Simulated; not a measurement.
**CaH12Br2O6 — Br-79 nuclear quadrupole resonance**

Cell: a refined structure from the COD, ions relaxed with PBE at fixed cell.

```cif
data_CaH12Br2O6
_symmetry_space_group_name_H-M 'P321'
_symmetry_Int_Tables_number 150
_cell_length_a 8.1640
_cell_length_b 8.1640
_cell_length_c 4.0160
_cell_angle_alpha 90.000
_cell_angle_beta 90.000
_cell_angle_gamma 120.000
loop_
_atom_site_label
_atom_site_type_symbol
_atom_site_symmetry_multiplicity
_atom_site_Wyckoff_symbol
_atom_site_fract_x
_atom_site_fract_y
_atom_site_fract_z
Ca Ca 1 a 0.0000 0.0000 0.0000
H2 H 6 g 0.7739 0.1093 0.4796
H8 H 6 g 0.4209 0.0972 0.9053
Br Br 2 d 0.3333 0.6667 0.4113
O16 O 3 f 0.7934 0.0000 0.5000
O19 O 3 e 0.2996 0.0000 0.0000
```

One atom of each set is listed.

Method: Kohn–Sham DFT, r2SCAN, plane waves and PAW, scalar-relativistic, 500 eV cutoff, Γ-centred 4×4×6 k-points, Fermi–Dirac smearing 0.02 eV.

Br-79: I = 3/2, Q = 308.7 mb (year-2017 value). Static lattice, zero field.

(1) At which frequencies do the Br-79 NQR lines lie?

(2) And for 81Br (I = 3/2, Q = 257.9 mb) on Br?

Results:

(1) For I = 3/2 there is one line, ν = (|C_Q|/2)(1 + η²/3)^½.

| site | atoms | V_zz (10²¹ V/m²) | C_Q (MHz) | η | line frequencies (MHz) |
| --- | --- | --- | --- | --- | --- |
| Br | 2 | -7.25 | -54.1 | 0.00 | 27.0 |

(2) C_Q scales with Q to -45.2 MHz, with lines at 22.6 MHz.

An axis of threefold or higher order runs through Br, so V_zz lies along it and η is zero.

The largest force is 0.5 eV/Å, so the atoms aren't at the calculated equilibrium and relaxing them would move these values.

The run took 59 s of wall time (58 s of CPU time) and 0.99 GiB at its peak, on 1 thread of AMD EPYC 7R43 64-Core Processor (Zen 3) (x86_64; 48 cores open to the job, memory cap 2.5 GiB, no GPU), a shared host with a load of 0.5 a core.
